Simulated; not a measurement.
Ribbons are cut from the relaxed TiO2 monolayer (P-3m1, bond 1.98 Å, gap on the mesh 2.73 eV); N counts dimer lines (armchair) or zigzag chains, and the edge energy is per length, the mean of both edges over the sheet.

Computed with DFT PBE, scalar-relativistic, plane waves, PAW.

Cutoff 420 eV, Gaussian smearing of 0.05 eV, energies at zero smearing, symmetry of each start kept, collinear spin where a moment is listed.

```
                                     start atoms k mesh edge energy (eV/Å) period (Å) gap on the mesh (eV) size of the moment (μB per cell)
zigzag, N = 4, edge spins started parallel     12  1×1×18               0.156       2.970                  3.29                              0.00
                           armchair, N = 5     15   1×1×7               0.332       5.204                  2.42                                 -
```

An odd mesh misses points on the zone edge, so a gap read on it can be too wide.

Edges run without spin may have a lower magnetic state.

Cost: 2 runs of about 11 core-minutes in all, on Intel Xeon 6975P-C (Granite Rapids) (shared hosts).